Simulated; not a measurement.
The elements of this relaxed trial crystal are hidden behind letters.

```
lattice vectors (Å)
   3.2077   -2.4057    0.0000
   3.2077    2.4057    0.0000
  -2.2798    0.0000    7.1565
fractional positions
X 0.0318 0.9682 0.0000
Z 0.4394 0.0031 0.8229
Z 0.6616 0.6317 0.5930
Z 0.9969 0.5606 0.1771
Z 0.3683 0.3384 0.4070
```

These are results of DFT PBE, scalar-relativistic, plane waves, PAW, not measurements. The final run on the 5-atom cell used 420 eV, a Γ-centred 8×8×4 mesh, 0.02 eV smearing and no spin polarisation.

* Space group: C2 (No. 5)
* Conventional cell: a = 6.415 Å, b = 4.811 Å, c = 7.511 Å, β = 107.7°
* Volume per atom: 22.09 Å³
* Density: 2.91 g/cm³
* Energy over the elements: −0.089 eV/atom
* Gap on the 8×8×4 mesh of the 5-atom cell: 1.45 eV

Energies are uncorrected and count from the elements' standard states at the same level.

Task: X is a d-block element of period 4 and Z is a p-block element of period 3. Which elements are they?

Result: X = Zn, Z = S, so the formula is ZnS4. Density times volume gives a mean mass of 2.91 × 22.09/1.6605 = 38.7 u per atom, and this set has 38.7 u. Zn has 4 S at 2.39–2.41 Å; S on its first site has 1 S at 2.18 Å and 2 Zn at 2.39–2.41 Å; around S on its second site lie 1 S at 1.97 Å and 1 S at 2.18 Å. Other sets within the hints have nearly the same mass, so mass alone doesn't settle it; this one was computed.

Kohn–Sham gaps at this level usually fall short of measured ones. A later test with randomly moved atoms came back to the same energy, though modes that don't fit the test's cell weren't probed.

Of two of the runs behind this (PBE cell relaxation; inputs of 5 atoms), the shorter took 42 s of wall time and the longer 2.9 min, on one thread of Arm Neoverse V1. Launch command: `dft run input.yaml --threads 1 --pin off --max-ram 2560MiB --backend cpu --events-out ev --progress --plain --runs-dir out`. The hosts were shared with other jobs. The program was a development build.
